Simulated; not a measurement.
Input

```yaml
crystal:
  lattice:
    - [14.0, 0.0, 0.0]
    - [0.0, 14.4, 0.0]
    - [0.0, 0.0, 14.8]
  atoms:
    - { symbol: Cu, position: [0.5, 0.5, 0.5], spin: 1.0 }
  symmetry: { detect: false, time_reversal: true }
hamiltonian:
  xc: pbe
  pseudopotentials:
    kind: paw
    paw:
      Cu: "pseudopotentials/Cu.paw"
basis:
  ecutwfc: 420
  fft_grid_basis: typed
kpoints:
  mp_grid: { grid: [1, 1, 1], shift: [0, 0, 0] }
magnetization:
  spin_polarized: true
scf:
  occupations: { method: fermi_dirac, width: 0.01 }
```

Terminal output

```
Engine: dft, x86_64-unknown-linux-gnu
Pseudopotentials: kind: paw
Pseudopotential: Cu, paw, valence charge 19, recommended cutoff 420 eV (normal) 
Functional definition: PBE
  parameter kappa = 0.804
  parameter beta = 0.06672455060314922
  exchange = pbe_x(kappa = kappa, mu = beta*pi^2/3)
  correlation = pbe_c(beta = beta)
Crystal: 1 atoms, lattice volume = 2983.680 Å³
Basis set: ecut = 420 eV, 58327 PW (Γ)
Bands: 14, of which v1, the nominal top of the filled ones, is band 10 counted from 1 (9 counted from 0)
Symmetry: 1 space group operations
k-points: 1
Non-local potential: Cu, projectors of the file, l = 0: 3, l = 1: 2, l = 2: 3, l = 3: 1
PAW form: soft (Blöchl's): semilocal exchange-correlation on the pseudo side does not see the compensation charge
PAW one-centre angular grid: Cu, 590 points (default); XC on 64 Gauss nodes
Initial density: superposition of atomic densities (neutral atoms: chi_scale 0, normalization atom)
Starting moments: Σ|m| = 1 μB on 1 of 1 site
Initial wavefunctions: pseudopotential atomic-orbital guess
Functional: x = pbe(κ = 0.804, μ = 0.2195149727645171), c = pbe(β = 0.06672455060314922)
iter 1 solved again at ethr=1.28e-4 eV; its pass at ethr=3.10e-3 eV (dr2=2.44e-2 eV) is discarded
SCF iter   1: F=—  HF=-6621.292445 eV  |F-HF|=—  |Δ(HF+E_count)|=         —  Δρ=8.26e-3 (↑8.26e-3 ↓7.16e-3)  dr2=2.47e-2  dr2_m=1.63e0  M=1.000 μB ∫|m|=1.000 μB  β_m=0.30  ethr=1.28e-4  ⟨swp⟩=1.0  Hψ=246  notcnv=0
spin=Collinear: Resta preconditioning applied to the charge; magnetization (m = ρ↑ − ρ↓) channel mixes plain (no charge-response kernel on spin).
SCF iter   2: F=—  HF=-6621.446283 eV  |F-HF|=—  |Δ(HF+E_count)|=   1.54e-1  Δρ=6.87e-3 (↑5.72e-3 ↓6.87e-3)  dr2=2.52e-2  dr2_m=1.08e0  M=1.000 μB ∫|m|=1.000 μB  β_m=1.00  ethr=1.28e-4  ⟨swp⟩=2.5  Hψ=45  notcnv=0
spin-set hold released at iteration 2 (site moments show no strong build): the magnetisation degrees of freedom join the quasi-Newton model from the next iteration; the mixer history was kept
SCF iter   3: F=—  HF=-6621.458756 eV  |F-HF|=—  |Δ(HF+E_count)|=   1.25e-2  Δρ=9.12e-4 (↑4.44e-4 ↓9.12e-4)  dr2=5.21e-3  dr2_m=1.25e-2  M=1.000 μB ∫|m|=1.023 μB  β_m=0.30  ethr=1.28e-4  ⟨swp⟩=3.5  Hψ=67  notcnv=0
SCF iter   4: F=—  HF=-6621.570794 eV  |F-HF|=—  |Δ(HF+E_count)|=   1.12e-1  Δρ=1.79e-3 (↑2.20e-4 ↓1.79e-3)  dr2=4.50e-2  dr2_m=2.62e-2  M=1.000 μB ∫|m|=1.094 μB  β_m=0.33  ethr=2.74e-5  ⟨swp⟩=3.5  Hψ=81  notcnv=0
SCF iter   5: F=—  HF=-6621.650271 eV  |F-HF|=—  |Δ(HF+E_count)|=   7.95e-2  Δρ=9.41e-4 (↑1.61e-4 ↓9.41e-4)  dr2=1.19e-2  dr2_m=8.08e-3  M=1.000 μB ∫|m|=1.129 μB  β_m=0.45  ethr=2.74e-5  ⟨swp⟩=2.0  Hψ=56  notcnv=0
SCF iter   6: F=—  HF=-6621.649666 eV  |F-HF|=—  |Δ(HF+E_count)|=   6.05e-4  Δρ=4.42e-5 (↑3.22e-5 ↓4.42e-5)  dr2=3.68e-6  dr2_m=3.92e-5  M=1.000 μB ∫|m|=1.109 μB  β_m=0.72  ethr=2.74e-5  ⟨swp⟩=3.0  Hψ=59  notcnv=0
SCF iter   7: F=—  HF=-6621.649787 eV  |F-HF|=—  |Δ(HF+E_count)|=   1.22e-4  Δρ=6.32e-5 (↑2.78e-5 ↓6.32e-5)  dr2=3.18e-5  dr2_m=5.65e-5  M=1.000 μB ∫|m|=1.110 μB  β_m=0.65  ethr=1.94e-8  ⟨swp⟩=3.5  Hψ=73  notcnv=0  defer=1
SCF iter   8: F=—  HF=-6621.649795 eV  |F-HF|=—  |Δ(HF+E_count)|=   7.59e-6  Δρ=2.35e-5 (↑3.89e-7 ↓2.35e-5)  dr2=1.20e-5  dr2_m=3.77e-6  M=1.000 μB ∫|m|=1.111 μB  β_m=0.83  ethr=1.94e-8  ⟨swp⟩=2.0  Hψ=38  notcnv=0  defer=1
SCF iter   9: F=—  HF=-6621.649793 eV  |F-HF|=—  |Δ(HF+E_count)|=   1.36e-6  Δρ=2.13e-6 (↑3.80e-7 ↓2.13e-6)  dr2=1.19e-7  dr2_m=2.26e-8  M=1.000 μB ∫|m|=1.111 μB  β_m=0.91  ethr=1.94e-8  ⟨swp⟩=2.0  Hψ=38  notcnv=0  defer=1
SCF iter  10: F=-6621.649793 eV  HF=-6621.649793 eV  |F-HF|=2.53e-9  |Δ(HF+E_count)|=   9.09e-9  Δρ=9.00e-8 (↑9.00e-8 ↓4.20e-8)  dr2=2.83e-10  dr2_m=2.16e-11  M=1.000 μB ∫|m|=1.111 μB  ethr=5.26e-10  ⟨swp⟩=2.5  Hψ=56  notcnv=0
SCF 1 converged in 10 iterations: F = -6621.649793 eV  dr2 = 2.83e-10
iteration 10: the least curvature of the free energy that was read at this close is 0.600 (0.826 in the run's own bands): not negative
SCF converged after 10 iterations
Magnetization: 1.0000 μB (10.0000 up, 9.0000 down)
Absolute magnetization: 1.0959 μB (∫|ρ↑−ρ↓|, with the PAW one-centre terms)
Spin contamination: 0.0025 ħ² per cell (⟨S²⟩ above its minimum at these occupations)
Per-site moments (μB) at R_I (Å): [(0.9999696525533568, 5.775)]
Free energy (F): -6621.649793 eV
Harris-Foulkes:  -6621.649793 eV  (|F-HF|=2.53e-9)
Internal energy: -6621.649793 eV  (E = F + TS)
E sigma→0 (E₀):  -6621.649793 eV
Fermi energy:    -4.379081 eV
--- Per-component energies (eV) ---
  E_band       = -714.583441
  E_kinetic    = 301.441599
  E_local      = -9281.958932  (includes V_loc(G=0)·N_el)
  E_nonlocal   = 412.411133
  E_hartree    = 4225.943784
  E_xc         = -83.999155
  E_vxc        = -107.857159  (∫ρ·V_xc dr)
  E_paw        = -1683.638956  (= ΣΔE_a)
  E_vpaw       = -490.506265  (= ΣTr[D̂ρ^β])
  E_aug_tail   = 0.000286  (compensation charges beyond the density's cutoff)
  E_ewald      = -511.849552
  E_smearing   = -0.000000  (= −TS)
  E_closure    = -0.000000  (closes the sum)
  Σ components = -6621.649793   (vs F -6621.649793, Δ=0.00e0)
--- Band table (eV) ---
  k-point 0 ↑: bands = ["-114.4982", "-71.9472", "-71.9472", "-71.9472", "-4.9684", "-4.9684", "-4.9684", "-4.9684", "-4.9684", "-4.9155", "-0.8684", "-0.8669", "-0.8651", "-0.1257"]
  k-point 0 ↓: bands = ["-114.5439", "-71.9742", "-71.9742", "-71.9742", "-4.8039", "-4.8039", "-4.8039", "-4.8039", "-4.8039", "-3.9703", "-0.0899", "-0.0858", "-0.0808", "0.0621"]
```

The run behind this took 20 s (wall time) on 2 threads (processor not recorded). The program was a development build.
